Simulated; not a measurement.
## Structure optimisation: palladium, dhcp

The calculation used DFT, PBE, plane waves (420 eV) with PAW, scalar-relativistic.

k-point mesh 13×13×4, Fermi-Dirac smearing 0.05 eV, starting moments 0.50 ×4 μB. Cell and atoms relax.

Starting structure:

```yaml
crystal:
  lattice:
    - [2.7505001182, 0.0, 0.0]
    - [-1.3752500591, 2.3820029755, 0.0]
    - [0.0, 0.0, 8.9831333861]
  atoms:
    - { symbol: Pd, position: [0.0, 0.0, 0.0], spin: 0.5 }
    - { symbol: Pd, position: [0.0, 0.0, 0.5], spin: 0.5 }
    - { symbol: Pd, position: [0.3333333333, 0.6666666667, 0.25], spin: 0.5 }
    - { symbol: Pd, position: [0.6666666667, 0.3333333333, 0.75], spin: 0.5 }
hamiltonian:
  xc: pbe
  pseudopotentials:
    kind: paw
    paw:
      Pd: "pseudopotentials/Pd.paw"
basis:
  ecutwfc: 420
  fft_grid_basis: typed
kpoints:
  mp_grid: { grid: [13, 13, 4], shift: [0, 0, 0] }
magnetization:
  spin_polarized: true
scf:
  occupations: { method: fermi_dirac, width: 0.05 }
relax:
  max_steps: 60
  f_tol: 0.01
  cell: {}
```

**Question.** The pressure at the start is 8.1 GPa. By how much does the volume change?

**Answer.** From 14.71 to 15.36 Å³ per atom, 4.4 %. The final cell has a = 2.779 Å, c = 9.190 Å (c/a = 3.307).

**Question.** How much energy does the relaxation gain?

**Answer.** 16.2 meV per atom.

Path of the relaxation (the plane waves are chosen anew near the end, which can shift the energy a little):

```tsv
step	E − E(final) (meV/atom)	V (Å³/atom)	P (GPa)	max force (eV/Å)
0	16.23	14.714	8.08	0.000
1	8.53	15.871	-4.92	0.000
2	0.37	15.415	-0.55	0.000
3	0.23	15.361	0.04	0.000
4	0.22	15.361	0.03	0.000
5	0.21	15.365	0.00	0.000
6	0.00	15.365	-0.03	0.000
```

**Question.** Which magnetic state does it end in?

**Answer.** non-magnetic.

Cost: the PBE relaxation behind this (4 atoms in its input) took 2.8 min (wall time) on one thread of Intel Xeon Platinum 8259CL (Skylake/Cascade Lake). Launch command: `dft run input.yaml --threads 1 --pin off --max-ram 3584MiB --backend cpu --events-out ev --progress --plain --runs-dir out`. The host was shared, so the time is rough. The program was a development build.
